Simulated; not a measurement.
YbSb: levels along high-symmetry lines

```
Yb Sb
1.0
     0.00000    3.11935    3.11935
     3.11935    0.00000    3.11935
     3.11935    3.11935    0.00000
Yb Sb
1 1
Direct
  0.00000 0.00000 0.00000
  0.50000 0.50000 0.50000
```

Atoms are numbered in the order listed.

The cell was built from the rocksalt type and relaxed in the same program, and has space group Fm-3m; it needn't be a known or the stable phase.

Semilocal functionals without a Hubbard term describe localised f shells poorly; where the shell is localised, the real material differs.

Spin–orbit coupling is left out, though it moves levels of the heavy atoms by tenths of an eV or more.

The calculation used an electronic-structure code, DFT, r2SCAN, all-electron LAPW, scalar-relativistic.

Settings: a Γ-centred 9×9×9 k mesh, Fermi–Dirac smearing of 0.05 eV, basis error target 1 meV/atom, no spin polarisation.

Points in fractions of the reciprocal vectors of this cell: Γ (0, 0, 0), X (0.5, 0, 0.5), U (0.625, 0.25, 0.625), K (0.375, 0.375, 0.75), L (0.5, 0.5, 0.5), W (0.5, 0.25, 0.75). The path joins them by straight lines in the order Γ–X–U–K–Γ–L–W–X; legs that retrace an earlier one aren't tabulated. Energies are in eV from the Fermi level.

Is there a gap?

none: with an odd electron count and no spin polarisation the bands can't all be full, a metal in this set-up (spin order or a larger cell could open a gap).

List the levels between -14 and 3.5 eV at the symmetry points.


Γ: -9.69, -0.56 (×3), -0.34 (×3), -0.32, 1.53 (×3), 3.00 (×3)
X: -8.38, -2.40, -0.76 (×2), -0.37, -0.36 (×3), -0.28, 0.20 (×2), 1.19, 3.36
U: -8.23, -2.12, -2.11, -0.81, -0.37, -0.36, -0.35 (×2), -0.34, -0.28, -0.11, 2.59
K: -8.23, -2.12, -2.11, -0.81, -0.37, -0.36, -0.35 (×2), -0.34, -0.28, -0.11, 2.59
L: -8.20, -3.70, -0.82 (×2), -0.38 (×2), -0.36, -0.35 (×2), -0.34, -0.29
W: -8.19, -1.80 (×2), -1.71, -0.36 (×2), -0.35 (×2), -0.34, -0.28 (×2)

Time and hardware: the run behind this (2 atoms in its input) took 29 s on one thread of Arm Neoverse V1, with a peak memory of 0.48 GiB. Launch command: `dft run input.yaml --threads 1 --pin off --max-ram 2048MiB --backend cpu --events-out ev --progress --plain --runs-dir out`. The host was shared with other jobs. The program was a development build.
